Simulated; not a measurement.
Method: DFT PBE, scalar-relativistic, plane waves, PAW. Plane waves to 420 eV, a 14×14×14 mesh through Γ for the 3-atom cell and 0.10 eV Gaussian smearing; collinear spin.

Formation energies are uncorrected and refer to the elements' standard structures at the same level.

Question: Suggest a trial structure for a cubic metal made of Mo and Se, with a formation energy near −0.06 eV/atom, a density near 6.82 g/cm³ and a net moment near 0.6 μB per atom, in a cell of 3 atoms.

Answer: MoSe2, space group Fm-3m (No. 225). Mo is surrounded by 8 Se at 2.72 Å; Se has 4 Mo at 2.72 Å and 6 Se at 3.14 Å.

```yaml
crystal:
  lattice:
    - [0.00000, 3.13817, 3.13817]
    - [3.13817, 0.00000, 3.13817]
    - [3.13817, 3.13817, 0.00000]
  atoms:
    - { symbol: Mo, position: [0.00000, 0.00000, 0.00000] }
    - { symbol: Se, position: [0.75000, 0.75000, 0.75000] }
    - { symbol: Se, position: [0.25000, 0.25000, 0.25000] }
```

- Volume per atom: 20.60 Å³
- Density: 6.82 g/cm³
- Energy over the elements: −0.06 eV/atom
- Gap on the 14×14×14 mesh of the 3-atom cell: 0 eV (a metal)
- Net moment per atom: 0.61 μB
- Moment by site: Mo 1.4 μB

The cell was found from a structure generator's guess, not taken from experiment. The answer needn't be unique; the calculation gave this one.

The reference form of Se is held partly by dispersion forces, which this level lacks. Another magnetic order may lie lower. A structure relaxed within its symmetry needn't be a true minimum. Site moments count only spheres around the atoms; the net moment includes the space between them.

Wall time of the runs with 3 atoms in the input, where recorded: PBE single point, 3.1 s; PBE cell relaxation, 63 s. They ran on one thread of Intel Xeon 6975P-C (Granite Rapids). Launch command: `dft run input.yaml --threads 1 --pin off --max-ram 2048MiB --backend cpu --events-out ev --progress --plain --runs-dir out`. This isn't a like-for-like benchmark. The hosts were shared with other jobs. The program was a development build.
